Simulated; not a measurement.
Level of theory: DFT PBE, scalar-relativistic, plane waves, PAW. All cells share a 420 eV cutoff and Γ-centred k meshes spaced at most about 0.3 Å⁻¹ (about 0.25 or finer for metals, 2π included). No spin polarisation.

These are static total energies at zero pressure.

Two forms of MgNi2S3 were relaxed alike.

A.

Space group P-3m1 (No. 164). a = 3.496 Å, b = 3.496 Å, c = 8.335 Å, α = 90.00°, β = 90.00°, γ = 120.00°
```
atom  site  symmetry       x       y       z
  Mg    1a      -3m.  0.0000  0.0000  0.0000
  Ni    2d       3m.  0.3333  0.6667  0.6631
   S    2d       3m.  0.6667  0.3333  0.8059
   S    1b      -3m.  0.0000  0.0000  0.5000
```

B.

Space group P6_3/mmc (No. 194). a = 3.537 Å, b = 3.537 Å, c = 16.455 Å, α = 90.00°, β = 90.00°, γ = 120.00°
| atom | site | symmetry | x | y | z |
| --- | --- | --- | --- | --- | --- |
| Mg | 2a | -3m. | 0.0000 | 0.0000 | 0.0000 |
| Ni | 4e | 3m. | 0.0000 | 0.0000 | 0.6718 |
| S | 2d | -6m2 | 0.3333 | 0.6667 | 0.7500 |
| S | 4f | 3m. | 0.3333 | 0.6667 | 0.0970 |

Problem. Which form is favoured at zero pressure, and by what margin per atom?

Solution. B is lower, by 26 meV/atom. A has Mg and Ni ordered on rock salt sites, space group P-3m1 (No. 164), 14.7 Å³/atom and no gap on its mesh; B has Mg and Ni ordered on nickel arsenide sites, space group P6_3/mmc (No. 194), 14.9 Å³/atom and no gap. Counting S atoms around Mg and Ni (those within 1.25 times the shortest such distance or 1.15 times the sum of covalent radii), A and B both have Mg 6, Ni 6. Both come from invented guesses. Shaken at random and relaxed again, A came back. The lowest form computed is the arrangement of B with opposed moments near 0.9 μB (P6_3/mmc), 29 meV/atom below it.

For metals, differences of a few meV/atom aren't resolved. No Hubbard U is applied to the 3d shell of Ni. Cells without such a test can be saddle points. Some structure types and database cells were kept out of the candidates from the start, so a known form may be missing.
